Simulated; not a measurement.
Level of theory: DFT PBE, scalar-relativistic, plane waves, PAW. Settings: cutoff 420 eV, Γ-centred meshes spaced at most about 0.3 Å⁻¹, and about 0.25 Å⁻¹ or finer for metals (2π included), Gaussian smearing. Spin is collinear in cells that carry moments; the others ran without spin or lost their moments.

These are static total energies at zero pressure.

Problem. Which of these relaxed structures of Mg3TiCu4 is the lowest in energy?
A.
(parallel moments up to 0.6 μB)
```xyz
8
Lattice="4.1479 0.0000 0.0000 -2.0739 3.5921 0.0000 0.0000 0.0000 9.5310" Properties=species:S:1:pos:R:3 pbc="T T T"
Mg    2.0739    1.1974    4.7655
Mg    0.0000    2.3948    2.3019
Mg    0.0000    2.3948    7.2291
Ti    2.0739    1.1974    0.0000
Cu    0.0000    0.0000    1.1785
Cu    0.0000    0.0000    5.9623
Cu    0.0000    0.0000    3.5687
Cu    0.0000    0.0000    8.3525
```

B.
(parallel moments up to 1.0 μB)
```xyz
8
Lattice="-3.1377 3.1377 3.1377 3.1377 -3.1377 3.1377 3.1377 3.1377 -3.1377" Properties=species:S:1:pos:R:3 pbc="T T T"
Mg    3.1377    0.0000    0.0000
Mg    0.0000    3.1377    0.0000
Mg    0.0000    0.0000    3.1377
Ti    0.0000    0.0000    0.0000
Cu    1.5689    1.5689    1.5689
Cu    1.5689    1.5689   -1.5689
Cu    1.5689   -1.5689    1.5689
Cu   -1.5689    1.5689    1.5689
```

C.
(no moments)
```xyz
8
Lattice="6.3389 0.0000 0.0000 0.0000 6.3389 0.0000 0.0000 0.0000 3.0862" Properties=species:S:1:pos:R:3 pbc="T T T"
Mg    0.0000    0.0000    1.5431
Mg    3.1695    0.0000    1.5431
Mg    0.0000    3.1695    1.5431
Ti    3.1695    3.1695    1.5431
Cu    4.6647    4.6647    0.0000
Cu    1.6742    1.6742    0.0000
Cu    1.6742    4.6647    0.0000
Cu    4.6647    1.6742    0.0000
```

Solution. C. The next of these, B, lies 62 meV/atom higher. Forms: C P4/mmm; B Im-3m; A P-6m2. Counting all near atoms (those within 1.25 times the shortest distance at each site; a plus sign parts nearer from farther groups; a slash parts the counts of unlike sites): C has Mg 14/8+6, Ti 8+6, Cu 12; B has Mg 8+6, Ti 8+6, Cu 8+6; A has Mg 6, Ti 6+6, Cu 2+6. All come from invented guesses.

The magnetic state reached may not be the lowest. Cells relaxed within their symmetry can be saddle points. Some structure types and database cells were kept out of the candidates from the start, so a known form may be missing.
